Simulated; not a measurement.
All numbers below come from DFT PBE, scalar-relativistic, plane waves, PAW. All cells share a 420 eV cutoff and Γ-centred k meshes spaced about 0.3 Å⁻¹ or finer (0.25 for metals, 2π included). No spin polarisation.

A search over trial structures of Ti6Mo gave this relaxed cell.

```yaml
crystal:
  lattice:
    - [4.12553, -3.40953, 0.00000]
    - [4.12553, 3.40953, 0.00000]
    - [0.00000, 0.00000, 8.69357]
  atoms:
    - { symbol: Ti, position: [0.50027, 0.12730, 0.75000] }
    - { symbol: Ti, position: [0.49973, 0.87270, 0.25000] }
    - { symbol: Ti, position: [0.87270, 0.49973, 0.75000] }
    - { symbol: Ti, position: [0.12730, 0.50027, 0.25000] }
    - { symbol: Ti, position: [0.18699, 0.18699, 0.50000] }
    - { symbol: Ti, position: [0.18699, 0.18699, 0.00000] }
    - { symbol: Ti, position: [0.81301, 0.81301, 0.50000] }
    - { symbol: Ti, position: [0.81301, 0.81301, 0.00000] }
    - { symbol: Ti, position: [0.66787, 0.33213, 0.44283] }
    - { symbol: Ti, position: [0.66787, 0.33213, 0.05717] }
    - { symbol: Ti, position: [0.33213, 0.66787, 0.94283] }
    - { symbol: Ti, position: [0.33213, 0.66787, 0.55717] }
    - { symbol: Mo, position: [0.99224, 0.00776, 0.75000] }
    - { symbol: Mo, position: [0.00776, 0.99224, 0.25000] }
```

Question: Does it survive phonon and random-displacement tests?

Answer: As far as tested, yes. The phonons at Γ show no imaginary mode. (Phonon run: 6×6×4 k mesh, Gaussian smearing of 0.10 eV.) After random moves of the atoms it relaxes back. Other q points weren't tested. The optical modes at Γ run from 58 to 286 cm⁻¹. Ti on a site of symmetry m has 1 Mo at 2.59 Å, 2 Ti at 2.73 Å, 1 Mo at 2.91 Å and 9 Ti at 3.05–3.32 Å; Ti on a site of symmetry 2 has 2 Mo at 2.67 Å, 6 Ti at 2.73–2.87 Å and 3 Ti at 3.05–3.09 Å; Ti on a second site of symmetry m is surrounded by 1 Ti at 2.50 Å, 4 Ti at 2.79–2.87 Å, 1 Mo at 2.86 Å, 2 Ti at 3.08 Å and 5 Ti at 3.24–3.35 Å; Mo is surrounded by 6 Ti at 2.59–2.67 Å and 4 Ti at 2.86–2.91 Å.

The cell is a metal run without spin; a magnetic state may lie lower. Phonons of metals hang on the k mesh and the smearing.

Wall-clock times, where recorded: PBE cell relaxation (14 atoms), 82 s on 4 threads; PBE phonon run, 14 min on 3 threads. They ran on Intel Xeon 6975P-C (Granite Rapids). Launch command of the longer: `dft run input.yaml --threads 3 --pin off --max-ram 7680MiB --backend cpu --events-out ev --progress --plain --runs-dir out`. This isn't a like-for-like benchmark. The hosts were shared with other jobs. The program was a development build.
